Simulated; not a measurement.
All numbers below come from DFT PBE, scalar-relativistic, plane waves, PAW. Plane waves to 420 eV, a 12×12×2 mesh through Γ for the 12-atom cell and 0.02 eV Gaussian smearing; collinear spin.

Energies over the elements count from the elements' standard structures at the same level, with no fitted energy shifts.

Q: Give a relaxed trial structure of a trigonal narrow-gap semiconductor made of Mg, Ni and Se, with a gap near 0.3 eV, a formation energy near −1.02 eV/atom, about 20 Å³ per atom and a net moment near 0.2 μB per atom, in a cell of 12 atoms. Its symmetry should be P-3m1 (No. 164).

A: Mg₅NiSe₆, space group P-3m1 (No. 164). Mg on a site of symmetry 3m has 6 Se at 2.75–2.76 Å, 1 Ni at 2.96 Å and 1 Mg at 3.23 Å; Mg on a site of symmetry -3m has 6 Se at 2.75 Å and 2 Mg at 3.23 Å; Ni has 6 Se at 2.59 Å and 2 Mg at 2.96 Å; Se on its first site has 6 Mg at 2.75 Å; 3 more sites not described.

```cif
data_structure
_symmetry_space_group_name_H-M 'P-3m1'
_symmetry_Int_Tables_number 164
_cell_length_a 3.8537
_cell_length_b 3.8537
_cell_length_c 18.8491
_cell_angle_alpha 90.000
_cell_angle_beta 90.000
_cell_angle_gamma 120.000
_cell_volume 242.42
loop_
_atom_site_label
_atom_site_type_symbol
_atom_site_symmetry_multiplicity
_atom_site_Wyckoff_symbol
_atom_site_fract_x
_atom_site_fract_y
_atom_site_fract_z
_atom_site_occupancy
Mg1 Mg 2 c 0.00000 0.00000 0.65683 1
Mg2 Mg 1 a 0.00000 0.00000 0.00000 1
Mg3 Mg 2 c 0.00000 0.00000 0.82841 1
Ni1 Ni 1 b 0.00000 0.00000 0.50000 1
Se1 Se 2 d 0.33333 0.66667 0.74262 1
Se2 Se 2 d 0.33333 0.66667 0.08579 1
Se3 Se 2 d 0.33333 0.66667 0.42938 1
```

* Volume per atom: 20.20 Å³
* Density: 4.48 g/cm³
* Energy over the elements: −1.016 eV/atom
* Gap on the 12×12×2 mesh of the 12-atom cell: 0.26 eV
* Net moment per atom: 0.17 μB
* Moment by site: Ni 1.2; Se 0.2 (×2) μB

The structure comes from a generated guess, relaxed at this level; another structure or a mixture of phases may lie lower. The answer needn't be unique; the calculation gave this one.

Kohn–Sham gaps at this level usually fall short of measured ones. No Hubbard U is applied to the 3d shell of Ni. The reference form of Se is held partly by dispersion forces, which this level lacks. The magnetic state reached may not be the lowest. Small gaps are read on the mesh alone, and bands can cross between its points. A structure relaxed within its symmetry needn't be a true minimum. Site moments count only spheres around the atoms; the net moment includes the space between them.

Wall time of the runs with 12 atoms in the input, where recorded: PBE single point, 86 s; PBE cell relaxation (2 runs), 5.7 to 19 min each. They ran on one thread of Intel Xeon at 2.5 GHz (Skylake/Cascade Lake). Launch command: `dft run input.yaml --threads 1 --pin off --max-ram 2560MiB --backend cpu --events-out ev --progress --plain --runs-dir out`. The times give a sense of scale, and aren't a controlled comparison. The hosts were shared, and the program was a development build.
